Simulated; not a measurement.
Computed with an electronic-structure code, DFT PBE, scalar-relativistic, plane waves, PAW. Settings: cutoff 420 eV, Γ-centred meshes spaced at most about 0.3 Å⁻¹, and about 0.25 Å⁻¹ or finer for metals (2π included), Gaussian smearing. No spin polarisation.

These are static total energies at zero pressure.

Task: Order these relaxed structures of Sc₂Ga₃N₃ by energy, lowest first, with the energy over the lowest of them.
A.

```xyz
8
Lattice="1.6587 0.9577 12.1303 -1.6587 0.9577 12.1303 0.0000 -1.9153 12.1303" Properties=species:S:1:pos:R:3 pbc="T T T"
Sc    0.0000    0.0000   22.9486
Sc    0.0000    0.0000   13.4424
Ga    0.0000    0.0000    7.9555
Ga    0.0000    0.0000   28.4355
Ga    0.0000    0.0000   18.1955
N     0.0000    0.0000    9.7505
N     0.0000    0.0000   26.6405
N     0.0000    0.0000    0.0000
```

B.

```xyz
8
Lattice="-1.5532 1.5532 11.5159 1.5532 -1.5532 11.5159 1.5532 1.5532 -11.5159" Properties=species:S:1:pos:R:3 pbc="T T T"
Sc    0.0000    0.0000   13.6872
Sc    0.0000    0.0000    9.3446
Ga    0.0000    0.0000    0.0000
Ga    0.0000    0.0000    4.6839
Ga    0.0000    0.0000   18.3479
N     0.0000    0.0000    2.1654
N     0.0000    0.0000   20.8664
N     0.0000    0.0000   11.5159
```

Result: A (0 meV/atom), B (20 meV/atom). Forms: A R-3m; B I4/mmm. Counting N atoms around Ga and Sc (those within 1.25 times the shortest such distance or 1.15 times the sum of covalent radii, 1.27 where that leaves under three; the shortest distance is added where it exceeds 1.18 times the sum of covalent radii; a slash parts the counts of unlike sites): A has Sc 6, Ga 1/6 from 4.2 Å; B has Sc 5, Ga 1 from 2.5 Å/6. Both come from invented guesses. The lowest form computed isn't among them: it has space group P-3m1 (No. 164), 14.4 Å³/atom and lies 10 meV/atom below the best shown.

The k mesh leaves some 4 meV/atom of noise in the energy of each metallic cell. Cells relaxed within their symmetry can be saddle points. Some types were kept out of the candidates beforehand, so the set may lack a known form.
